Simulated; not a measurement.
# GeBr$_{2}$: computed DOS

```cif
data_structure
_symmetry_space_group_name_H-M 'P 1'
_symmetry_Int_Tables_number 1
_cell_length_a 4.9491
_cell_length_b 4.9491
_cell_length_c 4.9491
_cell_angle_alpha 60.000
_cell_angle_beta 60.000
_cell_angle_gamma 60.000
_cell_volume 85.71
loop_
_atom_site_label
_atom_site_type_symbol
_atom_site_fract_x
_atom_site_fract_y
_atom_site_fract_z
_atom_site_occupancy
Ge1 Ge 0.00000 0.00000 0.00000 1
Br1 Br 0.25000 0.25000 0.25000 1
Br2 Br 0.75000 0.75000 0.75000 1
```

The runs use the primitive cell with vectors (0.000, 3.500, 3.500), (3.500, 0.000, 3.500), (3.500, 3.500, 0.000) Å, to which the k mesh refers.

The cell was built from the fluorite type and relaxed in the same program, and has space group Fm-3m; it needn't be a known or the stable phase.

Method: DFT, PBE, all-electron LAPW, scalar-relativistic.

Numerical set-up: a Γ-centred 11×11×11 k mesh, Fermi–Dirac smearing of 0.08 eV, basis error target 1 meV/atom, no spin polarisation.

States per eV and cell, averaged over 0.6 eV, from -7.7 to 4.1 eV, with energies (bin centres) from the valence-band top; empty bins are left out. The partial columns, the largest 4 alone, are projections on Löwdin-orthogonalised atomic shells (those that the program's projection atoms carry: the occupied ones and, for some elements, an empty d or f shell; other empty shells have no column), summed over atoms of an element. Weights on diffuse s and p shells depend on that basis and aren't pure angular character.

```json
{"E (eV)": "-7.5", "total": "1.98", "Br 4p": "0.41", "Ge 4p": "0.00", "Ge 4s": "1.52", "Br 4s": "0.03"}
{"E (eV)": "-6.9", "total": "1.09", "Br 4p": "0.16", "Ge 4p": "0.00", "Ge 4s": "0.87", "Br 4s": "0.05"}
{"E (eV)": "-6.3", "total": "0.27", "Br 4p": "0.02", "Ge 4p": "0.00", "Ge 4s": "0.22", "Br 4s": "0.02"}
{"E (eV)": "-3.9", "total": "1.38", "Br 4p": "1.04", "Ge 4p": "0.33", "Ge 4s": "0.00", "Br 4s": "0.01"}
{"E (eV)": "-3.3", "total": "3.00", "Br 4p": "2.33", "Ge 4p": "0.63", "Ge 4s": "0.01", "Br 4s": "0.03"}
{"E (eV)": "-2.7", "total": "3.05", "Br 4p": "2.39", "Ge 4p": "0.60", "Ge 4s": "0.01", "Br 4s": "0.04"}
{"E (eV)": "-2.1", "total": "2.16", "Br 4p": "1.75", "Ge 4p": "0.32", "Ge 4s": "0.04", "Br 4s": "0.03"}
{"E (eV)": "-1.5", "total": "2.88", "Br 4p": "2.53", "Ge 4p": "0.18", "Ge 4s": "0.14", "Br 4s": "0.01"}
{"E (eV)": "-0.9", "total": "4.68", "Br 4p": "4.18", "Ge 4p": "0.17", "Ge 4s": "0.29", "Br 4s": "0.01"}
{"E (eV)": "-0.3", "total": "2.84", "Br 4p": "2.68", "Ge 4p": "0.03", "Ge 4s": "0.11", "Br 4s": "0.00"}
{"E (eV)": "2.1", "total": "0.88", "Br 4p": "0.12", "Ge 4p": "0.67", "Ge 4s": "0.00", "Br 4s": "0.05"}
{"E (eV)": "2.7", "total": "1.84", "Br 4p": "0.38", "Ge 4p": "1.33", "Ge 4s": "0.00", "Br 4s": "0.06"}
{"E (eV)": "3.3", "total": "3.92", "Br 4p": "0.94", "Ge 4p": "2.72", "Ge 4s": "0.00", "Br 4s": "0.07"}
{"E (eV)": "3.9", "total": "3.37", "Br 4p": "0.84", "Ge 4p": "2.28", "Ge 4s": "0.00", "Br 4s": "0.05"}
```

Which of the resolved shells contributes most in the top eV of the valence band?

Br 4p, with 92 % of all states there; Ge 4s follows with 5 %.

The run behind this (3 atoms in its input) took 29 s on one thread (processor not recorded). The program was a development build.
